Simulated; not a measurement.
These are results of an electronic-structure code, DFT PBE, scalar-relativistic, plane waves, PAW, not measurements. All cells share a 420 eV cutoff and Γ-centred k meshes spaced at most about 0.3 Å⁻¹ (about 0.25 or finer for metals, 2π included). Collinear spin in cells that started with moments and kept them past the coarse steps, no spin elsewhere.

These are static total energies at zero pressure. All come from trial cells, and lower structures may exist.

Task: These unrelaxed guesses for Al2CrN3 are each relaxed within their symmetry. Order them by the energy at which they end, lowest first.
A.

```cif
data_structure
_symmetry_space_group_name_H-M 'P-3m1'
_symmetry_Int_Tables_number 164
_cell_length_a 3.2640
_cell_length_b 3.2640
_cell_length_c 7.9951
_cell_angle_alpha 90.000
_cell_angle_beta 90.000
_cell_angle_gamma 120.000
_cell_volume 73.76
loop_
_atom_site_label
_atom_site_type_symbol
_atom_site_symmetry_multiplicity
_atom_site_Wyckoff_symbol
_atom_site_fract_x
_atom_site_fract_y
_atom_site_fract_z
_atom_site_occupancy
Al1 Al 2 d 0.33333 0.66667 0.66667 1
Cr1 Cr 1 a 0.00000 0.00000 0.00000 1
N1 N 1 b 0.00000 0.00000 0.50000 1
N2 N 2 d 0.33333 0.66667 0.16667 1
```

B.

```cif
data_structure
_symmetry_space_group_name_H-M 'P3m1'
_symmetry_Int_Tables_number 156
_cell_length_a 3.2640
_cell_length_b 3.2640
_cell_length_c 7.9951
_cell_angle_alpha 90.000
_cell_angle_beta 90.000
_cell_angle_gamma 120.000
_cell_volume 73.76
loop_
_atom_site_label
_atom_site_type_symbol
_atom_site_symmetry_multiplicity
_atom_site_Wyckoff_symbol
_atom_site_fract_x
_atom_site_fract_y
_atom_site_fract_z
_atom_site_occupancy
Al1 Al 1 b 0.33333 0.66667 0.00000 1
Al2 Al 1 c 0.66667 0.33333 0.66667 1
Cr1 Cr 1 a 0.00000 0.00000 0.33333 1
N1 N 1 c 0.66667 0.33333 0.91667 1
N2 N 1 a 0.00000 0.00000 0.58333 1
N3 N 1 b 0.33333 0.66667 0.25000 1
```

Result: B (ends in P3m1, 0 meV/atom), A (ends in P-3m1, 53 meV/atom).

The magnetic state reached may not be the lowest. Cells relaxed within their symmetry can be saddle points. Some structure types and database cells were kept out of the candidates from the start, so a known form may be missing.

Of two of the runs behind this (PBE cell relaxation; inputs of 6 atoms), the shorter took 79 s of wall time and the longer 4.1 min, on one thread of Intel Xeon Platinum 8259CL (Skylake/Cascade Lake). Launch command: `dft run input.yaml --threads 1 --pin off --max-ram 2560MiB --backend cpu --events-out ev --progress --plain --runs-dir out`. The hosts were shared with other jobs. The program was a development build.
